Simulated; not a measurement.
TePd:

```
CELL_PARAMETERS angstrom
3.63109 0.00000 0.00000
0.00000 3.63109 0.00000
0.00000 0.00000 3.63109
ATOMIC_POSITIONS crystal
Pd 0.00000 0.00000 0.00000
Te 0.50000 0.50000 0.50000
```

Measurements of this composition are mostly on another form, of space group No. 194.

Base run:

```yaml
Program: an electronic-structure code
Functional: LDA
Potentials_or_basis: built-in PAW
Cutoff: 420 eV
Density_cutoff: 1680 eV
k_mesh: 7 × 7 × 7
Occupations: fermi-dirac, width 0.05 eV
Spin: no spin polarisation
Hubbard_terms: Pd d U = 1 eV
```

Its results: band gap on the k mesh none (metal or under the smearing width); pressure -16.6 GPa.

**Question.** The run is repeated on the same cell with these changes: hubbard terms from Pd d U = 1 eV to Pd d U = 6 eV. What comes out?

**Answer.** Band gap on the k mesh none (metal or under the smearing width); pressure -15.7 GPa.

Caveats: U without spin polarisation on a metal has little footing; the PAW data sets come from PBE, with cores solved anew for the run's functional, which leaves a small shift of forces and pressure; the U is typed as a test and isn't derived for this compound; the density of states is complete only up to the lowest level of the last band computed.

Not every run made on this cell is shown here.

Of two timed runs behind this (inputs of 2 atoms), the shorter took 3.3 s of wall time and the longer 4.1 s, on 2 threads of Intel Xeon Platinum 8259CL (Skylake/Cascade Lake). Launch command: `dft run input.yaml --threads 2 --pin off --max-ram 5632MiB --backend cpu --events-out ev --progress --plain --runs-dir out`. The hosts were shared, so the times are rough. The program was a development build.
